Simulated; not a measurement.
## All-electron card of P2W

```
W P
1.0
     0.00000    2.93112    2.93112
     2.93112    0.00000    2.93112
     2.93112    2.93112    0.00000
W P
1 2
Direct
  0.00000 0.00000 0.00000
  0.25000 0.25000 0.25000
  0.75000 0.75000 0.75000
```

Atom numbers follow the list: W1, P2, P3.

The structure comes from a relaxation in the same program, started in the fluorite type, and has space group Fm-3m. Whether it is a known phase or the ground state wasn't checked.

Spin–orbit coupling is left out, though it moves levels of the heavy atoms by tenths of an eV or more.

All numbers are computed: DFT, PBE, all-electron LAPW, scalar-relativistic; DFT, PBE, PAW with the program's default frozen-core files, scalar-relativistic.

For LAPW: a Γ-centred 12×12×12 k mesh, Fermi–Dirac smearing of 0.03 eV, basis error target 1 meV/atom, no spin polarisation. PAW takes a cutoff of 420 eV at this cell. The runs share mesh, smearing and spin set-up. Values come from LAPW unless marked.

```
Pressure at this cell : 0.04 GPa
Volume per atom       : 16.79 Å³
```

(1) Predict this quantity. Bader charges (from the PAW run).

(2) Löwdin charges (with 0.24 e of the cell spilling out of the atomic basis, so their sizes and signs hang on that basis): what does the calculation give?

(3) Predict this quantity. Density of states at the Fermi level (0.2 eV bin).

(4) Give the computed value. Band gap.

Results:

(1) W1 +0.93, P2 -0.47 e.

(2) W1 0.25, P2 0.00 e.

(3) 4.60 states/eV per cell.

(4) none: bands cross the Fermi level, a metal.

Of two timed runs behind this (inputs of 3 atoms), the shorter took 31 s of wall time and the longer 40 s, on one thread (processor not recorded). The program was a development build.
